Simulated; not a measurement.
An input:

```yaml
crystal:
  lattice:
    - [2.7535196847, 0.0, 0.0]
    - [-1.3767598424, 2.3846179968, 0.0]
    - [0.0, 0.0, 8.8296063363]
  atoms:
    - { symbol: Ru, position: [1.0, 1.0, 1.0] }
    - { symbol: Ru, position: [1.0, 1.0, 0.5] }
    - { symbol: Ru, position: [0.3333333333, 0.6666666667, 0.25] }
    - { symbol: Ru, position: [0.6666666667, 0.3333333333, 0.75] }
hamiltonian:
  xc: blyp
  pseudopotentials:
    kind: paw
    paw:
      Ru: "pseudopotentials/Ru.paw"
basis:
  ecutwfc: 420
  fft_grid_basis: typed
kpoints:
  mp_grid: { grid: [15, 15, 4], shift: [0, 0, 0] }
magnetization:
  spin_polarized: false
scf:
  occupations: { method: fermi_dirac, width: 0.1 }
  lower_state_search: "off"
output:
  stress: true
```

Output

```
Engine: dft, aarch64-unknown-linux-gnu
Pseudopotentials: kind: paw
Pseudopotential: Ru, paw, valence charge 16, recommended cutoff 420 eV (normal) 
Functional definition: BLYP
  parameter beta = 0.0042
  parameter a = 0.04918
  parameter b = 0.132
  parameter c = 0.2533
  parameter d = 0.349
  exchange = b88_x(beta = beta)
  correlation = lyp_c(a = a, b = b, c = c, d = d)
Crystal: 4 atoms, lattice volume = 57.976 Å³
Basis set: ecut = 420 eV, 1151 PW (Γ), exchange–correlation on 40×40×120 points (8 copies of the dense FFT grid, shifted against one another)
Bands: 39, of which v1, the nominal top of the filled ones, is band 32 counted from 1 (31 counted from 0)
Symmetry: 24 space group operations
Space group: P63/mmc (ITA 194), of the structure as read, at distance tolerance 3.9e-5 Å
k-points: 81 of 900
Non-local potential: Ru, projectors of the file, l = 0: 3, l = 1: 2, l = 2: 2, l = 3: 1
PAW form: soft (Blöchl's): semilocal exchange-correlation on the pseudo side does not see the compensation charge
PAW frozen core: Ru, regenerated for the run's functional, and the local potential with it (the file was generated under x = pbe(κ = 0.804, μ = 0.2195149727645171), c = pbe(β = 0.06672455060314922))
PAW one-centre angular grid: Ru, 590 points (default); XC on 64 Gauss nodes
Initial density: superposition of atomic densities (neutral atoms: chi_scale 0, normalization atom), corrected by the library's trained network
Initial wavefunctions: pseudopotential atomic-orbital guess
Functional: x = b88, c = lyp
SCF iter   1: F=—  HF=-23569.584630 eV  |F-HF|=—  |Δ(HF+E_count)|=         —  Δρ=1.77e-2  dr2=1.69e-1  ethr=1.77e-3  ⟨swp⟩=4.7  Hψ=9966  notcnv=0
SCF iter   2: F=—  HF=-23569.554015 eV  |F-HF|=—  |Δ(HF+E_count)|=   3.06e-2  Δρ=8.81e-3  dr2=4.00e-2  ethr=2.64e-4  ⟨swp⟩=2.9  Hψ=5363  notcnv=0
SCF iter   3: F=—  HF=-23569.547768 eV  |F-HF|=—  |Δ(HF+E_count)|=   6.25e-3  Δρ=1.92e-3  dr2=1.29e-3  ethr=6.24e-5  ⟨swp⟩=2.0  Hψ=4438  notcnv=0
SCF iter   4: F=—  HF=-23569.547962 eV  |F-HF|=—  |Δ(HF+E_count)|=   1.94e-4  Δρ=3.20e-4  dr2=4.25e-5  ethr=2.01e-6  ⟨swp⟩=2.9  Hψ=5342  notcnv=0
SCF iter   5: F=—  HF=-23569.548006 eV  |F-HF|=—  |Δ(HF+E_count)|=   4.32e-5  Δρ=8.32e-5  dr2=2.47e-6  ethr=6.65e-8  ⟨swp⟩=2.0  Hψ=4502  notcnv=0
SCF iter   6: F=-23569.548007 eV  HF=-23569.548007 eV  |F-HF|=3.59e-8  |Δ(HF+E_count)|=   1.78e-6  Δρ=1.40e-5  dr2=6.57e-8  ethr=1.56e-10  ⟨swp⟩=3.0  Hψ=13399  notcnv=0
SCF 1 converged in 6 iterations: F = -23569.548007 eV  dr2 = 6.57e-8
SCF converged after 6 iterations
Free energy (F): -23569.548007 eV
Harris-Foulkes:  -23569.548007 eV  (|F-HF|=3.59e-8)
Internal energy: -23569.393829 eV  (E = F + TS)
E sigma→0 (E₀):  -23569.470918 eV
Entropy (-TS):   -0.154178 eV (-38.545 meV/atom)
Fermi energy:    22.185684 eV
--- Per-component energies (eV) ---
  E_band       = -280.975576
  E_kinetic    = 2054.049463
  E_local      = -5320.203747  (includes V_loc(G=0)·N_el)
  E_nonlocal   = 1373.813649
  E_hartree    = 1715.132871
  E_xc         = -746.929472
  E_vxc        = -936.002737  (∫ρ·V_xc dr)
  E_paw        = -13912.513549  (= ΣΔE_a)
  E_vpaw       = -882.888577  (= ΣTr[D̂ρ^β])
  E_aug_tail   = -0.000822  (compensation charges beyond the density's cutoff)
  E_ewald      = -8733.098521
  E_core_change = 0.356299  (= ΣΔE_core)
  E_smearing   = -0.154178  (= −TS)
  E_closure    = -0.000000  (closes the sum)
  Σ components = -23569.548007   (vs F -23569.548007, Δ=0.00e0)
--- Stress (GPa, compression-positive) ---
       -0.393023      -0.000000       0.000000
       -0.000000      -0.393023       0.000000
        0.000000       0.000000       0.449325
  P = ⅓ Tr σ = -0.1122 GPa (-1.122 kbar)
```

The BLYP equation of state behind this (4 atoms in its input) took 3.8 s of wall time on 2 threads (processor not recorded). The program was a development build.
